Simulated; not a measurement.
Structure search for AlB2Sb3

Level of theory: DFT PBE, scalar-relativistic, plane waves, PAW. All cells share a 420 eV cutoff and Γ-centred k meshes spaced at most about 0.3 Å⁻¹ (about 0.25 or finer for metals, 2π included). No spin polarisation.

The zero of energy is the elements' standard structures at the same level; no fitted shifts are applied.

Temperature and zero-point effects are left out. Larger cells and other orderings weren't all tried, so the list isn't exhaustive. For metals, differences of a few meV/atom aren't resolved. Weakly bound directions are ill-defined at this level, which has no dispersion term (P-4m2), and this can change margins and order among such cells. Spin–orbit coupling, which can matter for Sb, is left out. Kohn–Sham gaps at this level usually fall short of measured ones. The missing spin–orbit coupling can work the other way here.

Invented guesses were relaxed alike, and ends that match in structure were merged. ΔE counts from the first row. Coordination counts Sb atoms around Al and B (those within 1.25 times the shortest such distance or 1.15 times the sum of covalent radii, 1.27 where that leaves under three; a plus sign parts nearer from farther groups; the shortest distance is added where it exceeds 1.18 times the sum of covalent radii; a slash parts the counts of unlike sites). The ends were matched against large subsets of the Crystallography Open Database and the Materials Project, so a missing match doesn't prove that a structure is unreported.

| # | reached from | type and space group | atoms | Å³/atom | coordination | ΔE (meV/atom) | gap on mesh (eV) | in databases |
| --- | --- | --- | --- | --- | --- | --- | --- | --- |
| 1 | a cell proposed by chemical analogy | Cmc2_1 (No. 36) | 12 | 21.7 | Al 4, B 4 | 0 | 0.60 | no match |
| 2 | a cell proposed by chemical analogy | Cc (No. 9) | 12 | 21.8 | Al 4, B 4 | 21 | 0.51 | no match |
| 3 | a cell proposed by chemical analogy | Imm2 (No. 44) | 6 | 21.9 | Al 4, B 4 | 24 | 0.26 | no match |
| 4 | Al and B ordered on zinc blende sites | I-4m2 (No. 119) | 6 | 21.9 | Al 4, B 4 | 51 | 0.25 | no match |
| 5 | Al and B ordered on zinc blende sites | P3m1 (No. 156) | 6 | 22.0 | Al 4, B 4 | 76 | 0.00 | no match |
| 6 | Al and B ordered on wurtzite sites | P6_3mc (No. 186) | 12 | 21.9 | Al 4, B 4 | 84 | 0.00 | no match |
| 7 | ErGa2Cu3 type (Cmmm) | Cmmm (No. 65) | 6 | 20.6 | Al 8, B 4 from 2.9 Å | 215 | 0.00 | no match |
| 8 | Ti2CuSb3 type (P-4m2) | P-4m2 (No. 115) | 6 | 20.4 | Al 4, B 1+4 | 664 | 0.00 | no match |
| 9 | random cell | P6/mmm (No. 191) | 6 | 20.4 | Al 6 from 3.3 Å, B 6 | 669 | 0.00 | no match |
| 10 | LuB2Os3 type (P6/mmm) | P6/mmm (No. 191) | 6 | 20.5 | Al 12 from 3.7 Å, B 6 | 707 | 0.00 | no match |
| 11 | Ce2CuGe3 type (P-6m2) | P-6m2 (No. 187) | 6 | 21.4 | Al 5, B 3+6 from 3.0 Å | 779 | 0.00 | no match |
| 12 | random cell | P-6m2 (No. 187) | 6 | 29.6 | Al 5, B 2/3 from 2.7 Å | 1079 | 0.00 | no match |
| 13 | random cell | P4/mmm (No. 123) | 6 | 47.0 | Al 2+8 from 4.0 Å, B 1 | 1530 | 0.00 | no match |

The lowest: Space group Cmc2_1 (No. 36), orthorhombic, a = 11.839 Å, b = 6.828 Å, c = 6.454 Å. Al has 4 Sb at 2.66–2.67 Å; B is surrounded by 4 Sb at 2.30–2.33 Å; Sb on a site of symmetry 1 is surrounded by 3 B at 2.30–2.33 Å and 1 Al at 2.67 Å; around Sb on a site of symmetry m lie 2 B at 2.31 Å and 2 Al at 2.66–2.67 Å. Its energy over the elements is +0.282 eV/atom. A positive value: parting into the elements would lower its energy. An observed structure of this formula, if there is one, may be missing.

```xyz
12
Lattice="5.9195 -3.4140 0.0000 5.9195 3.4140 0.0000 0.0000 0.0000 6.4537" Properties=species:S:1:pos:R:3 pbc="T T T"
Al    5.9195    2.2806    0.0030
Al    5.9195   -2.2806    3.2298
B     7.9652   -1.0523    0.0054
B     3.8738   -1.0523    0.0054
B     3.8738    1.0523    3.2322
B     7.9652    1.0523    3.2322
Sb    3.7215    1.0607    0.9055
Sb    8.1175    1.0607    0.9055
Sb    5.9195   -1.9448    0.5955
Sb    8.1175   -1.0607    4.1324
Sb    3.7215   -1.0607    4.1324
Sb    5.9195    1.9448    3.8224
```

The second: Space group Cc (No. 9), monoclinic, a = 6.851 Å, b = 11.923 Å, c = 6.777 Å, β = 108.7°. Al has 4 Sb at 2.61–2.65 Å; B on its first site has 4 Sb at 2.29–2.33 Å; around B on its second site lie 4 Sb at 2.30–2.38 Å; Sb on its first site has 3 B at 2.31–2.33 Å and 1 Al at 2.64 Å; 2 more sites not described. Counting Sb atoms around Al and B, the first and the second both have Al 4, B 4. Cells relaxed within their symmetry can be saddle points.

```
Al B Sb
1.0
     3.42528   -5.96143    0.00000
     3.42528    5.96143    0.00000
    -2.17263    0.00000    6.41951
Al B Sb
2 4 6
Direct
  0.08202 0.91637 0.99586
  0.91637 0.08202 0.49585
  0.41333 0.58236 0.00037
  0.74003 0.26181 0.00024
  0.58236 0.41333 0.50037
  0.26181 0.74003 0.50025
  0.66993 0.51390 0.86267
  0.04048 0.25438 0.89941
  0.40438 0.87101 0.86645
  0.51390 0.66993 0.36267
  0.25438 0.04048 0.39941
  0.87101 0.40438 0.36645
```

Some types were kept out of the candidates beforehand, so the set may lack a known form.
